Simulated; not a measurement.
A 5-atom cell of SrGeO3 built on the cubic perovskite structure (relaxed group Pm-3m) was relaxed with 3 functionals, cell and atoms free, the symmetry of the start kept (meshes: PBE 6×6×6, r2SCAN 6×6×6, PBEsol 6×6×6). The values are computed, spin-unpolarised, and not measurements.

The PBE result:
```xyz
5
Lattice="3.8556 0.0000 0.0000 0.0000 3.8556 0.0000 0.0000 0.0000 3.8556" Properties=species:S:1:pos:R:3 pbc="T T T"
Sr    0.0000    0.0000    0.0000
Ge    1.9278    1.9278    1.9278
O     1.9278    0.0000    1.9278
O     1.9278    1.9278    0.0000
O     0.0000    1.9278    1.9278
```

The symmetry is Pm-3m (No. 221, cubic); conventional cell a = 3.856 Å, 11.46 Å³ an atom. Sr is surrounded by 12 O at 2.73 Å; Ge is surrounded by 6 O at 1.93 Å; O is surrounded by 2 Ge at 1.93 Å and 4 Sr at 2.73 Å.

(1) How does the cell change with r2SCAN?

(2) What lattice does PBEsol give?

(3) Held at the r2SCAN cell, what mean stress does PBE find, and does its sign point to its own minimum?

The cell is metallic with PBE, and these meshes limit the relaxed cells of a metal.

## Answers

(1) a = 3.803 Å; the volume differs by -4.1 % from PBE's. Sr has 12 O at 2.69 Å; Ge has 6 O at 1.90 Å; O has 2 Ge at 1.90 Å and 4 Sr at 2.69 Å.

(2) a = 3.803 Å; the volume differs by -4.0 % from PBE's. Sr is surrounded by 12 O at 2.69 Å; Ge is surrounded by 6 O at 1.90 Å; O is surrounded by 2 Ge at 1.90 Å and 4 Sr at 2.69 Å.

(3) Yes. PBE +6.98 GPa, and its relaxed volume is +4.2 % from r2SCAN's. Compression counts positive, so a positive stress asks for a larger cell.

Wall time of the runs with 5 atoms in the input: PBE band structure, 2.4 s; PBEsol relaxation, 6.7 s; PBE relaxation, 7.9 s; r2SCAN relaxation, 10 s. They ran on 2 threads of AMD EPYC 7R13 (Zen 3). Launch command: `dft run input.yaml --threads 2 --pin off --max-ram 29491MiB --backend cpu --events-out ev --progress --plain --runs-dir out`. Each time covers all that its run computed. The hosts were shared with other jobs. The program was a development build.
